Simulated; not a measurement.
All numbers below come from DFT PBE, scalar-relativistic, plane waves, PAW. All cells share a 420 eV cutoff and Γ-centred k meshes spaced at most about 0.3 Å⁻¹ (about 0.25 or finer for metals, 2π included). No spin polarisation.

Temperature and zero-point effects are left out.

Question: Order these relaxed structures of Ta5AlB2 by energy, lowest first, with the energy over the lowest of them.
1.

```
Ta Al B
1.0
    -3.14735    3.14735    5.88294
     3.14735   -3.14735    5.88294
     3.14735    3.14735   -5.88294
Ta Al B
10 2 4
Direct
  0.80299 0.30299 0.83590
  0.53290 0.03290 0.83590
  0.19701 0.69701 0.16410
  0.46710 0.96710 0.16410
  0.30299 0.46710 0.50000
  0.03290 0.19701 0.50000
  0.69701 0.53290 0.50000
  0.96710 0.80299 0.50000
  0.50000 0.50000 0.00000
  0.00000 0.00000 0.00000
  0.25000 0.25000 0.00000
  0.75000 0.75000 0.00000
  0.61996 0.88004 0.50000
  0.38004 0.11996 0.50000
  0.11996 0.61996 0.73992
  0.88004 0.38004 0.26008
```

2.

```
Ta Al B
1.0
     5.80682    0.00000    0.00000
     0.00000    5.80682    0.00000
     0.00000    0.00000    3.53420
Ta Al B
5 1 2
Direct
  0.25421 0.25421 0.50000
  0.74579 0.74579 0.50000
  0.74579 0.25421 0.50000
  0.25421 0.74579 0.50000
  0.00000 0.00000 0.00000
  0.50000 0.50000 0.00000
  0.50000 0.00000 0.00000
  0.00000 0.50000 0.00000
```

3.

```
Ta Al B
1.0
     3.14681    0.00000    0.00000
    -1.57340    2.72521    0.00000
     0.00000    0.00000   14.63449
Ta Al B
5 1 2
Direct
  0.66667 0.33333 0.33390
  0.33333 0.66667 0.15889
  0.66667 0.33333 0.84111
  0.33333 0.66667 0.66610
  0.00000 0.00000 0.50000
  0.00000 0.00000 0.00000
  0.00000 0.00000 0.24465
  0.00000 0.00000 0.75535
```

4.

```
Ta Al B
1.0
    -2.16846    2.16846    6.27827
     2.16846   -2.16846    6.27827
     2.16846    2.16846   -6.27827
Ta Al B
5 1 2
Direct
  0.64697 0.14697 0.50000
  0.85303 0.35303 0.50000
  0.35303 0.85303 0.50000
  0.14697 0.64697 0.50000
  0.00000 0.00000 0.00000
  0.50000 0.50000 0.00000
  0.23786 0.23786 0.00000
  0.76214 0.76214 0.00000
```

5.

```
Ta Al B
1.0
     3.81931    0.00000    0.00000
     0.00000    3.81931    0.00000
     0.00000    0.00000    8.20575
Ta Al B
5 1 2
Direct
  0.00000 0.50000 0.23769
  0.50000 0.00000 0.23769
  0.00000 0.50000 0.76231
  0.50000 0.00000 0.76231
  0.50000 0.50000 0.50000
  0.50000 0.50000 0.00000
  0.00000 0.00000 0.50000
  0.00000 0.00000 0.00000
```

Answer: 1 (0 meV/atom), 3 (254 meV/atom), 4 (457 meV/atom), 2 (732 meV/atom), 5 (751 meV/atom). Forms: cell 1 I4/mcm; cell 3 P-3m1; cell 4 I4/mmm; cell 2 P4/mmm; cell 5 P4/mmm. All come from invented guesses.

The k mesh leaves some 4 meV/atom of noise in the energy of each metallic cell. Spin–orbit coupling, which can matter for Ta, is left out. Cells relaxed within their symmetry can be saddle points. Some candidate types were left out of the draw beforehand, so a known form may be missing.
